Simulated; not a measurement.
## N started on a Zn site next to Zn started in the widest void in wurtzite ZnO, 97 atoms, charge −1

Method: DFT, PBEsol, PAW, plane waves.

Command:

```sh
dft run in.yaml --threads 8 --pin off --max-ram 118750MiB --runs-dir r --events-out ev --progress --plain --backend cuda --devices 0, --max-vram 170GiB
```

The input less its lattice and atoms (starting moments on atoms near the defect: 2 μB in all):

```yaml
crystal:
  symmetry: { detect: false }
kpoints:
  mp_grid: { grid: [1, 1, 1], shift: [0.25, 0.25, 0.25] }
hamiltonian:
  xc: pbesol
total_charge: -1
magnetization:
  spin_polarized: true
scf:
  occupations: { method: fermi_dirac, width: 0.01 }
relax:
  f_tol: 0.03
  max_steps: 80
  escape_saddle: false
  adjacent_minimum: "off"
output:
  forces: true
  eigenvalues: true
  populations: true
  charged_corrections: { epsilon: 8.3 }
```

Start:

```xyz
97
Lattice="9.6898 0.0000 0.0000 0.0000 11.1888 0.0000 0.0000 0.0000 10.4290" Properties=species:S:1:pos:R:3 pbc="T T T"
Zn    1.6067    0.9684    2.5767
Zn    1.6143    0.9239    7.8084
Zn    9.6573    3.7377    2.6034
Zn    0.0204    3.7228    7.7998
Zn    4.8686    0.9309    2.5965
Zn    4.8636    0.9224    7.7919
Zn    3.2057    3.7111    2.6017
Zn    3.2103    3.7361    7.7631
Zn    1.6195    6.4941    2.6102
Zn    1.6220    6.5687    7.8331
Zn    9.6753    9.2817    2.6054
Zn    9.6496    9.3116    7.7872
Zn    8.0587    0.9773    2.6287
Zn    8.0537    0.9263    7.7974
Zn    6.4455    3.7564    2.6043
Zn    6.4646    3.7354    7.8157
Zn    4.8496    6.5386    2.5617
Zn    4.8539    6.5295    7.8004
Zn    3.1885    9.3045    2.6502
Zn    3.2167    9.3358    7.8106
Zn    8.0747    6.5340    2.6371
Zn    8.0662    6.5285    7.8427
Zn    6.4668    9.3292    2.6054
Zn    6.4824    9.2789    7.8045
Zn    9.6699    1.8599    5.2049
Zn    0.0137    1.8851   10.4038
Zn    3.2565    1.8570    5.2100
Zn    3.2064    1.8540   10.4197
Zn    1.6182    4.6618    5.2098
Zn    1.6367    4.6807    0.0124
Zn    0.0103    7.4225    5.1968
Zn    9.6660    7.4404    0.0035
Zn    6.4568    1.8562    5.2122
Zn    6.4469    1.8731   10.4271
Zn    4.8282    4.6747   10.3957
Zn    3.2506    7.4107    5.2035
Zn    3.2306    7.4724   10.4125
Zn    1.5889   10.2535    5.1975
Zn    1.6054   10.2596   10.4118
Zn    8.0983    4.6559    5.2036
Zn    8.0382    4.6759    0.0101
Zn    6.5051    7.4403    5.1997
Zn    6.4481    7.4515   10.4082
Zn    4.8442   10.2958    5.2169
Zn    4.7964   10.2370   10.3986
Zn    8.0602   10.2645    5.1773
Zn    8.0344   10.2764   10.4213
Zn    4.8570    2.7629    6.1688
O     9.6804    1.8928    1.9943
O     0.0272    1.8373    7.2105
O     3.2523    1.8667    1.9910
O     3.1960    1.8328    7.2163
O     1.6444    4.6643    1.9699
O     1.6200    4.6598    7.2029
O     0.0096    7.4684    1.9649
O     0.0169    7.4563    7.1785
O     6.4252    1.8598    1.9487
O     6.4192    1.8566    7.1643
O     4.8423    4.6715    1.9748
O     4.8542    4.7151    7.1779
O     3.1839    7.4794    1.9968
O     3.2339    7.4807    7.2305
O     1.6537   10.2567    1.9722
O     1.6354   10.2046    7.1638
O     8.0854    4.6563    1.9344
O     8.0515    4.6471    7.1877
O     6.4514    7.4523    1.9563
O     6.4674    7.4507    7.1599
O     4.8228   10.2830    1.9492
O     4.8098   10.2426    7.1870
O     8.0614   10.2364    1.9621
O     8.0753   10.2494    7.1753
O     1.5871    0.9390    4.5802
O     1.6376    0.9646    9.7597
O     0.0186    3.7218    4.5585
O     0.0004    3.7152    9.7846
O     4.8410    0.9289    4.6052
O     4.8255    0.9508    9.7817
O     3.2494    3.7316    4.5778
O     3.2315    3.7362    9.8223
O     1.6089    6.5284    4.5866
O     1.5902    6.5625    9.7682
O     0.0137    9.2992    4.5589
O     9.6645    9.3233    9.8039
O     8.0618    0.9189    4.5875
O     8.0355    0.9062    9.8005
O     6.4803    3.7151    4.5581
O     6.4607    3.7145    9.7593
O     4.8747    6.5441    4.5786
O     4.8344    6.4996    9.7814
O     3.2413    9.3184    4.6100
O     3.2396    9.3249    9.7506
O     8.0981    6.5762    4.6104
O     8.0822    6.5418    9.7756
O     6.4630    9.3172    4.5912
O     6.4654    9.3155    9.8098
N     4.8536    4.6883    5.2256
```

Steps:

```tsv
step	energy less the first (eV)	largest force component (eV/Å)
start	0.000	4.446
1	-2.321	2.818
2	-3.946	1.559
3	-4.759	2.306
4	-5.456	1.985
5	-6.046	1.155
6	-6.510	1.103
7	-6.983	0.930
8	-7.397	0.892
9	-7.764	0.825
10	-8.130	0.851
11	-8.481	0.892
12	-8.830	0.857
13	-9.114	0.533
14	-9.240	0.563
15	-9.280	0.216
16	-9.295	0.068
17	-9.297	0.019
```

End:

```
Zn O N
1.0
     9.68977    0.00000    0.00000
     0.00000   11.18878    0.00000
     0.00000    0.00000   10.42904
Zn O N
48 48 1
Direct
  0.16902 0.08102 0.24979
  0.16542 0.08182 0.74845
  0.00368 0.33290 0.25169
  0.99836 0.33178 0.75432
  0.50042 0.08107 0.24980
  0.50398 0.08190 0.74845
  0.33454 0.32532 0.21195
  0.33461 0.33560 0.74338
  0.16757 0.58158 0.25239
  0.16717 0.58832 0.75431
  0.00023 0.83208 0.25065
  0.99983 0.83437 0.75288
  0.83472 0.08348 0.25122
  0.83475 0.08455 0.75139
  0.66581 0.33288 0.25157
  0.67090 0.33186 0.75439
  0.50169 0.58147 0.25245
  0.50211 0.58822 0.75428
  0.33470 0.83194 0.25121
  0.33470 0.83308 0.75189
  0.83465 0.58190 0.25258
  0.83457 0.58259 0.75342
  0.66914 0.83202 0.25065
  0.66946 0.83434 0.75287
  0.00319 0.16714 0.49949
  0.00167 0.16529 0.00266
  0.33491 0.13516 0.50537
  0.33487 0.16163 0.98699
  0.15299 0.42787 0.51139
  0.16664 0.41766 0.99403
  0.99612 0.66963 0.50356
  0.00020 0.66668 0.00311
  0.66673 0.16716 0.49959
  0.66813 0.16530 0.00264
  0.50296 0.41763 0.99411
  0.33484 0.66477 0.50057
  0.33485 0.66752 0.00454
  0.16516 0.90812 0.50141
  0.16775 0.91539 0.00144
  0.83493 0.41570 0.50221
  0.83488 0.41606 0.00498
  0.67323 0.66950 0.50349
  0.66939 0.66665 0.00311
  0.50455 0.90823 0.50141
  0.50195 0.91543 0.00148
  0.83482 0.92091 0.50166
  0.83483 0.91717 0.00164
  0.51676 0.42732 0.51127
  0.00253 0.16604 0.19161
  0.00099 0.16726 0.68888
  0.33473 0.15421 0.17477
  0.33466 0.16531 0.68915
  0.16690 0.41710 0.18508
  0.16233 0.42042 0.70188
  0.00058 0.66522 0.19162
  0.99934 0.66812 0.69242
  0.66687 0.16601 0.19160
  0.66846 0.16731 0.68896
  0.50237 0.41692 0.18517
  0.50686 0.42033 0.70179
  0.33465 0.66469 0.19303
  0.33466 0.66682 0.69024
  0.16746 0.91361 0.19009
  0.16769 0.91485 0.69034
  0.83472 0.41496 0.19354
  0.83467 0.41678 0.69123
  0.66865 0.66515 0.19163
  0.66983 0.66812 0.69237
  0.50192 0.91364 0.19014
  0.50165 0.91493 0.69032
  0.83466 0.91710 0.19043
  0.83463 0.91835 0.69087
  0.16210 0.07352 0.43920
  0.16462 0.08059 0.93651
  0.00116 0.33401 0.44098
  0.99960 0.33158 0.94287
  0.50776 0.07367 0.43921
  0.50517 0.08061 0.93651
  0.33400 0.27569 0.39225
  0.33481 0.33209 0.93742
  0.16259 0.59134 0.44093
  0.16820 0.58593 0.94285
  0.99659 0.83343 0.43945
  0.00055 0.83277 0.94150
  0.83491 0.08614 0.44000
  0.83489 0.08336 0.94050
  0.66886 0.33391 0.44087
  0.67008 0.33163 0.94296
  0.50687 0.59092 0.44102
  0.50143 0.58587 0.94284
  0.33490 0.83193 0.44039
  0.33488 0.83322 0.94083
  0.83478 0.58161 0.44157
  0.83482 0.58183 0.94233
  0.67305 0.83339 0.43947
  0.66913 0.83276 0.94151
  0.33476 0.37041 0.47337
```

The calculation finished and met its thresholds.

Time: 24 s of wall time on one NVIDIA GB200 with 8 processor threads, on a host shared with other runs; peak host memory 2.1 GiB.

Q: How much energy did the relaxation gain, and which atom moved most?

A: 9.30 eV in 17 steps, from a start with small random displacements (neighbours that lie too close to an added atom are first pushed off); atom 48 (Zn) moved 2.19 Å, the median atom 0.06 Å (drift of the whole cell removed).

The moment started at 2 μB and ended at 1.5 μB; no other spin state is shown. The one k point has no symmetry partners, which can distort the end along one axis.
